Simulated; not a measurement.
All numbers below come from an electronic-structure code, DFT PBE, scalar-relativistic, plane waves, PAW. All cells share a 420 eV cutoff and Γ-centred k meshes spaced at most about 0.3 Å⁻¹ (2π included). No spin polarisation.

All energies are static (0 K, no zero-point motion).

Compare these two cells of ZnCd2S3, each relaxed at this level.

A.

```
Zn Cd S
1.0
     4.06797    0.00000    0.00000
    -2.03399    3.52297    0.00000
     0.00000    0.00000   20.10306
Zn Cd S
2 4 6
Direct
  0.66667 0.33333 0.33325
  0.33333 0.66667 0.83325
  0.00000 0.00000 0.99712
  0.00000 0.00000 0.49712
  0.33333 0.66667 0.17164
  0.66667 0.33333 0.67163
  0.00000 0.00000 0.12397
  0.00000 0.00000 0.62397
  0.33333 0.66667 0.29898
  0.66667 0.33333 0.79898
  0.66667 0.33333 0.45005
  0.33333 0.66667 0.95005
```

B.

```
Zn Cd S
1.0
    -2.02773    2.02773    8.73205
     2.02773   -2.02773    8.73205
     2.02773    2.02773   -8.73205
Zn Cd S
1 2 3
Direct
  0.00000 0.00000 0.00000
  0.66143 0.66143 0.00000
  0.33857 0.33857 0.00000
  0.75000 0.25000 0.50000
  0.42749 0.92749 0.50000
  0.07251 0.57251 0.50000
```

Question: Which would you expect to be lower, and how large is the difference?

Answer: B is lower, by 12 meV/atom. A has space group P6_3mc (No. 186), 24.0 Å³/atom and a gap of 1.18 eV on its mesh; B has Zn and Cd ordered on zinc blende sites, space group I-4m2 (No. 119), 23.9 Å³/atom and a gap of 1.23 eV. In A, around Zn lie 4 S at 2.35–2.45 Å; Cd on its first site is surrounded by 4 S at 2.53–2.55 Å; S on its first site has 4 Cd at 2.54–2.55 Å; 3 more sites not described. In B, Zn is surrounded by 4 S at 2.39 Å; Cd has 4 S at 2.55 Å; S on a site of symmetry -4m2 is surrounded by 4 Cd at 2.55 Å; 1 more site not described. Both come from invented guesses. The lowest form computed isn't among them: it has Zn and Cd ordered on wurtzite sites, space group Cmc2_1 (No. 36), 23.9 Å³/atom and lies 11 meV/atom below the best shown.

Kohn–Sham gaps at this level usually fall short of measured ones. Cells relaxed within their symmetry can be saddle points. Some candidate types were left out of the draw beforehand, so a known form may be missing.
